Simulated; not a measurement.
Theory: DFT PBE, scalar-relativistic, plane waves, PAW. Cutoff 420 eV, Γ-centred meshes of about 0.25 Å⁻¹ or finer for metals and 0.3 Å⁻¹ for insulators (2π included), Gaussian smearing. No spin polarisation.

Relaxed structures of Mg2BeS5, with energies over the first row. Coordination counts S atoms around Be and Mg (those within 1.25 times the shortest such distance or 1.15 times the sum of covalent radii; a plus sign parts nearer from farther groups; a slash parts the counts of unlike sites).

```csv
#,form,sites,V (Å³/atom),coordination,ΔE (meV/atom)
1,I4/mmm,"Mg 4d; Be 2b; S 4e, 4c, 2a",17.0,"Mg 4+2, Be 2+4",0
2,Fmm2,"Mg 8c; Be 4a; S 4a, 8c, 8b",17.5,"Mg 5, Be 1+2+2",43
3,Cmcm,"Mg 8f; Be 4c; S 8f, 8f, 4c",26.7,"Mg 5, Be 2",76
```

A further structure, relaxed alike:

```
Mg Be S
1.0
     3.81746    0.00000    0.00000
    -1.90873    3.30602    0.00000
     0.00000    0.00000   12.48365
Mg Be S
2 1 5
Direct
  0.00000 0.00000 0.15026
  0.33333 0.66667 0.51687
  0.00000 0.00000 0.93001
  0.00000 0.00000 0.61503
  0.00000 0.00000 0.77744
  0.33333 0.66667 0.00328
  0.66667 0.33333 0.24059
  0.66667 0.33333 0.41153
```

Q: Where does it fall in the ranking, and at what energy?

A: It is the highest, 100 meV/atom above row 1, with space group P3m1 (No. 156) and 19.7 Å³/atom. Counting S atoms around Be and Mg, this cell has Mg 3+3/6, Be 1 and row 1 has Mg 4+2, Be 2+4. This cell holds S–S pairs (shortest 2.03 Å); in row 1 the shortest S–S distance is 2.45 Å, near bonding range too. Mg on its first site has 3 S at 2.48 Å, 1 Be at 2.75 Å and 3 S at 2.87 Å; Mg on its second site has 6 S at 2.52–2.57 Å; around Be lie 1 S at 1.90 Å, 3 S at 2.39 Å and 1 Mg at 2.75 Å; S on its first site is surrounded by 1 S at 2.03 Å and 3 Mg at 2.52 Å; 4 more sites not described.

For metals, differences of a few meV/atom aren't resolved. Weakly bound directions are ill-defined at this level, which has no dispersion term (Fmm2, Cmcm), and this can change margins and order among such cells. With atoms moved at random, row 2 (by 112 meV/atom) fell into a lower structure. Row 1, row 3 and the further cell had no clear such test and can be saddle points.

Run times: 4 of the runs behind this (PBE cell relaxation; inputs of 8 to 16 atoms) took 67 s to 5.5 min of wall time each, on one thread of Intel Xeon 6975P-C (Granite Rapids). Launch command: `dft run input.yaml --threads 1 --pin off --max-ram 2560MiB --backend cpu --events-out ev --progress --plain --runs-dir out`. The hosts were shared, and the program was a development build.
